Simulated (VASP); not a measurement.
# ZnO: gap at finite temperature by one special displaced supercell

ZnO, P6_3mc (no. 186), 4 atoms in the cell. LDA, special (one-shot) thermal displacements in a supercell; PAW potentials Zn, O (LDA set).

Variation: one-shot structures of the same supercell; Supercell: 2 × 2 × 2.

## Input

INCAR.step1:
```
SYSTEM = ZnO
  PREC = Accurate
  ENCUT = 460
  EDIFF = 1E-8
  LREAL = .False.
  LASPH = .True.
  LWAVE = .False.
  LCHARG = .False.
  ALGO = Normal
  NELM = 100
  ISMEAR = 0
  SIGMA = 0.01
  EFERMI = MIDGAP
  GGA = CA
  IBRION = 2
  ISIF = 3
  NSW = 60
  EDIFFG = -0.001
```

INCAR.step2:
```
SYSTEM = ZnO
PREC = Accurate
ENCUT = 460
EDIFF = 1E-6
LREAL = .False.
LASPH = .True.
LWAVE = .False.
LCHARG = .False.
ALGO = Normal
NELM = 100
ISMEAR = 0
SIGMA = 0.01
EFERMI = MIDGAP
GGA = CA
IBRION = 6
NFREE = 2
POTIM = 0.015
NSW = 1
PHON_LMC = .True.
PHON_NSTRUCT = 0
PHON_NTLIST = 5
PHON_TLIST = 0.0 150.0 300.0 450.0 600.0
KPAR = 4
```

INCAR.step3:
```
SYSTEM = ZnO
PREC = Normal
ENCUT = 460
EDIFF = 1E-6
LREAL = Auto
LASPH = .True.
LWAVE = .False.
LCHARG = .False.
ALGO = Normal
NELM = 100
ISMEAR = 0
SIGMA = 0.01
EFERMI = MIDGAP
GGA = CA
NCORE = 2
NBANDS = 168
```

KPOINTS.step1:
```
k-points
0
Gamma
  11 11 6
```

KPOINTS.step2:
```
Automatic mesh
0
Gamma
  3 3 2
  0 0 0
```

POSCAR.step1:
```
ZnO
1.0
    3.2493080000      0.0000000000      0.0000000000
   -1.6246540000      2.8139832727      0.0000000000
    0.0000000000      0.0000000000      5.2057090000
Zn O
2 2
Direct
    0.6666666667      0.3333333333      0.0000000000
    0.3333333333      0.6666666667      0.5000000000
    0.3333333333      0.6666666667      0.8790100000
    0.6666666667      0.3333333333      0.3790100000
```

POSCAR.step2:
```
Zn O
 1.0000000000000000
     6.3878655600882341    0.0000000000000000    0.0000000000000000
    -3.1939327800441171    5.5320538509581523    0.0000000000000000
     0.0000000000000000    0.0000000000000000   10.3209099203624746
 Zn  O
  16  16
Direct
  0.3333333333500015  0.1666666666499985  0.0001075666630709
  0.3333333333500015  0.1666666666499985  0.5001075666630709
  0.3333333333500014  0.6666666666499984  0.0001075666630709
  0.3333333333500014  0.6666666666499984  0.5001075666630709
  0.8333333333500015  0.1666666666499985  0.0001075666630709
  0.8333333333500015  0.1666666666499985  0.5001075666630709
  0.8333333333500015  0.6666666666499984  0.0001075666630709
  0.8333333333500015  0.6666666666499984  0.5001075666630709
  0.1666666666499985  0.3333333333500015  0.2501075666630709
  0.1666666666499985  0.3333333333500015  0.7501075666630709
  0.1666666666499985  0.8333333333500015  0.2501075666630709
  0.1666666666499985  0.8333333333500015  0.7501075666630709
  0.6666666666499985  0.3333333333500015  0.2501075666630709
  0.6666666666499985  0.3333333333500015  0.7501075666630709
  0.6666666666499985  0.8333333333500015  0.2501075666630709
  0.6666666666499985  0.8333333333500015  0.7501075666630709
  0.1666666666499985  0.3333333333500015  0.4393974333369295
  0.1666666666499985  0.3333333333500015  0.9393974333369296
  0.1666666666499985  0.8333333333500015  0.4393974333369295
  0.1666666666499985  0.8333333333500015  0.9393974333369296
  0.6666666666499985  0.3333333333500015  0.4393974333369295
  0.6666666666499985  0.3333333333500015  0.9393974333369296
  0.6666666666499985  0.8333333333500015  0.4393974333369295
  0.6666666666499985  0.8333333333500015  0.9393974333369296
  0.3333333333500015  0.1666666666499985  0.1893974333369296
  0.3333333333500015  0.1666666666499985  0.6893974333369296
  0.3333333333500014  0.6666666666499984  0.1893974333369296
  0.3333333333500014  0.6666666666499984  0.6893974333369296
  0.8333333333500015  0.1666666666499985  0.1893974333369296
  0.8333333333500015  0.1666666666499985  0.6893974333369296
  0.8333333333500015  0.6666666666499984  0.1893974333369296
  0.8333333333500015  0.6666666666499984  0.6893974333369296
```

Commands (each step's output is kept before the next begins; the step before writes the POSCAR.T files):
```
cat potpaw_LDA.64/Zn/POTCAR potpaw_LDA.64/O/POTCAR > POTCAR
cp INCAR.step1 INCAR
cp KPOINTS.step1 KPOINTS
cp POSCAR.step1 POSCAR
mpirun -np 8 vasp_std > vasp.out
cp CONTCAR POSCAR
cp INCAR.step2 INCAR
cp KPOINTS.step2 KPOINTS
cp POSCAR.step2 POSCAR
mpirun -np 8 vasp_std > vasp.out
cp INCAR.step3 INCAR
mpirun -np 8 vasp_std > vasp.out
cp POSCAR.T=0. POSCAR
mpirun -np 8 vasp_std > vasp.out
cp POSCAR.T=150. POSCAR
mpirun -np 8 vasp_std > vasp.out
cp POSCAR.T=300. POSCAR
mpirun -np 8 vasp_std > vasp.out
cp POSCAR.T=450. POSCAR
mpirun -np 8 vasp_std > vasp.out
cp POSCAR.T=600. POSCAR
mpirun -np 8 vasp_std > vasp.out
```

## Result

- Zero-point change of the gap (meV): -57
- Gap with the atoms at rest (eV): 0.800
- Atoms: 32

Gap at the supercell's Gamma point:

| T (K) | averaged edges (eV) | extreme levels (eV) | change (meV) |
|---|---|---|---|
| 0 | 0.743 | 0.736 | -56.6 |
| 150 | 0.741 | 0.735 | -58.5 |
| 300 | 0.730 | 0.723 | -69.7 |
| 450 | 0.713 | 0.703 | -87.1 |
| 600 | 0.693 | 0.680 | -107.1 |

Limits: The shift is that of supercells of 32 atoms and isn't converged in their size; the gap is that between states which the supercell folds onto Gamma, and can miss the true band edges; in this polar crystal the coupling to long waves, often the larger part of the shift, is missing.

VASP 6.6.1 took 880 s on 8 cores (Intel Xeon Platinum 8488C (Sapphire Rapids)), a shared host.
